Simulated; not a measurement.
The elements of this relaxed trial crystal are hidden behind letters.

```
lattice vectors (Å)
   3.3491    0.0000    0.0000
   0.0000    3.3491    0.0000
   0.0000    0.0000   12.1721
fractional positions
X 0.5000 0.5000 0.3210
X 0.5000 0.5000 0.6790
X 0.0000 0.0000 0.1281
X 0.0000 0.0000 0.8719
X 0.0000 0.0000 0.5000
Z 0.5000 0.5000 0.0000
```

All numbers below come from DFT PBE, scalar-relativistic, plane waves, PAW. Settings of the last relaxation (6-atom cell): 420 eV, 10×10×4 k points, Gaussian smearing of 0.10 eV, no spin polarisation.

| Property | Result |
| --- | --- |
| Space group | P4/mmm (No. 123) |
| Conventional cell | a = 3.349 Å, c = 12.172 Å |
| Volume per atom | 22.76 Å³ |
| Density | 3.90 g/cm³ |
| Energy over the elements | +0.12 eV/atom |
| Gap on the 10×10×4 mesh of the 6-atom cell | 0 eV (a metal) |

Energies are uncorrected and count from the elements' standard states at the same level.

**Question.** X is a d-block element of period 4 and Z is a d-block element of period 5. Which elements are they?

**Answer.** X = Sc, Z = Mo, so the formula is Sc5Mo. Density times volume gives a mean mass of 3.90 × 22.76/1.6605 = 53.5 u per atom, and this set has 53.5 u. Among the elements that the hints allow, only these give it. Around Sc on a site of symmetry 4mm lie 12 Sc at 3.22–3.35 Å; Sc on a second site of symmetry 4mm has 4 Mo at 2.84 Å, 1 Sc at 3.12 Å and 8 Sc at 3.33–3.35 Å; Mo is surrounded by 8 Sc at 2.84 Å and 4 Mo at 3.35 Å; 1 more site not described.

A structure relaxed within its symmetry needn't be a true minimum. Another cell of the same search, in P4/nmm, lies 77 meV/atom lower, so this cell isn't the stable form at this level.

Wall-clock times, where recorded: PBE single point (6 atoms), 60 s; PBE cell relaxation (3 runs, 6 to 12 atoms), 82 s to 11 min each. They ran on one thread of Intel Xeon at 2.5 GHz (Skylake/Cascade Lake). Launch command: `dft run input.yaml --threads 1 --pin off --max-ram 2560MiB --backend cpu --events-out ev --progress --plain --runs-dir out`. The times give a sense of scale, and aren't a controlled comparison. The hosts were shared with other jobs. The program was a development build.
